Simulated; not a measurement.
Method: DFT PBE, scalar-relativistic, plane waves, PAW. Settings: cutoff 420 eV, Γ-centred meshes spaced at most about 0.3 Å⁻¹, and about 0.25 Å⁻¹ or finer for metals (2π included), Gaussian smearing. No spin polarisation.

These are static total energies at zero pressure.

Two forms of YbCu2Te4 were relaxed alike.

A. Space group Cmmm (No. 65), orthorhombic, a = 7.711 Å, b = 8.517 Å, c = 6.591 Å. Yb has 8 Te at 3.30 Å; around Cu lie 4 Te at 2.59 Å; around Te lie 2 Cu at 2.59 Å, 2 Te at 3.26–3.33 Å and 2 Yb at 3.30 Å.

B. Space group I-42m (No. 121), tetragonal, a = 5.879 Å, c = 12.301 Å. Yb is surrounded by 4 Te at 3.11 Å; around Cu lie 4 Te at 2.55 Å; around Te lie 2 Cu at 2.55 Å, 1 Te at 3.10 Å and 1 Yb at 3.11 Å.

Task: Which would you expect to be lower, and how large is the difference?

Result: A is lower, by 95 meV/atom. A has space group Cmmm (No. 65), 30.9 Å³/atom and no gap on its mesh; B has space group I-42m (No. 121), 30.4 Å³/atom and no gap. Counting Te atoms around Cu and Yb (those within 1.25 times the shortest such distance or 1.15 times the sum of covalent radii), A has Yb 8, Cu 4 and B has Yb 4, Cu 4. Both come from invented guesses.

Spin–orbit coupling, which can matter for Te, is left out. In such compounds of Cu and Yb a zero gap at this level may well be an artefact, since no Hubbard U is applied. Cells relaxed within their symmetry can be saddle points.
